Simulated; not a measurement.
Base run

Input (lattice in Å, positions in fractions of it)
```yaml
crystal:
  lattice:
    - [0, 2.42, 2.42]
    - [2.42, 0, 2.42]
    - [2.42, 2.42, 0]
  atoms:
    - { symbol: Er, position: [-0.0041322314, 0.0041322314, 0.0041322314] }
    - { symbol: "N", position: [0.5, 0.5, 0.5] }
kpoints:
  mp_grid: { grid: [8, 8, 8] }
hamiltonian:
  xc: pbe
  pseudopotentials:
    kind: all_electron
    nuclear_model: point
    lapw: { basis_error: "0.25 meV" }
scf:
  occupations: { method: fermi_dirac, width: 0.1 }
  convergence: { dr2_threshold: "1e-9 eV" }
  max_iter: 300
output:
  forces: true
  stress: true
```

Method: PBE, all-electron LAPW, point nucleus in a development build.

It gives a pressure of -1.03 GPa and an rms force of 0.062 eV/Å.

Q: What changes with a first-order correction from the scalar-relativistic equation to Dirac's equation for the inner shells Er 4p, Er 4d and those below them?

A: The pressure rises by 0.04 GPa, the forces move by 0.0 meV/Å (rms).

The k-mesh is modest, so these values aren't fully converged in k. The open f shell is treated without spin here, so this is a model state and not the ground state.
